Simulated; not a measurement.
The calculation used DFT PBE, scalar-relativistic, plane waves, PAW. Settings: cutoff 420 eV, Γ-centred meshes spaced at most about 0.3 Å⁻¹ (2π included), Gaussian smearing. No spin polarisation.

These are static total energies at zero pressure.

Task: Which of these relaxed structures of Li₃SeF is the lowest in energy?
1.

Space group P4mm (No. 99). a = 4.537 Å, b = 4.537 Å, c = 4.900 Å, α = 90.00°, β = 90.00°, γ = 90.00°
```json
{"atom": "Li", "site": "2c", "symmetry": "2mm.", "x": "0.0000", "y": "0.5000", "z": "0.6399"}
{"atom": "Li", "site": "1a", "symmetry": "4mm", "x": "0.0000", "y": "0.0000", "z": "0.0100"}
{"atom": "Se", "site": "1a", "symmetry": "4mm", "x": "0.0000", "y": "0.0000", "z": "0.4936"}
{"atom": "F", "site": "1b", "symmetry": "4mm", "x": "0.5000", "y": "0.5000", "z": "0.7784"}
```

2.

Space group Pm-3m (No. 221). a = 3.996 Å, b = 3.996 Å, c = 3.996 Å, α = 90.00°, β = 90.00°, γ = 90.00°
| atom | site | symmetry | x | y | z |
| --- | --- | --- | --- | --- | --- |
| Li | 3c | 4/mm.m | 0.5000 | 0.0000 | 0.5000 |
| Se | 1a | m-3m | 0.0000 | 0.0000 | 0.0000 |
| F | 1b | m-3m | 0.5000 | 0.5000 | 0.5000 |

3.

Space group P6_3/mmc (No. 194). a = 5.614 Å, b = 5.614 Å, c = 4.856 Å, α = 90.00°, β = 90.00°, γ = 120.00°
```csv
atom,site,symmetry,x,y,z
Li,6h,mm2,0.8398,0.6796,0.7500
Se,2d,-6m2,0.3333,0.6667,0.7500
F,2a,-3m.,0.0000,0.0000,0.0000
```

Result: 2. The next of these, cell 3, lies 45 meV/atom higher. Forms: cell 2 antiperovskite type, Pm-3m; cell 3 P6_3/mmc; cell 1 P4mm. Counting F or Se atoms around Li (for each partner element, those within 1.25 times its shortest distance or 1.15 times the sum of covalent radii, where it is the nearest in units of that sum or under 1.3; a plus sign parts groups by distance over the sum of covalent radii; a slash parts the counts of unlike sites): cell 2 has Li 6; cell 3 has Li 6; cell 1 has Li 2/2+2. All come from invented guesses. Shaken at random and relaxed again, cell 2 came back.

Cells without such a test can be saddle points. Some structure types and database cells were kept out of the candidates from the start, so a known form may be missing.
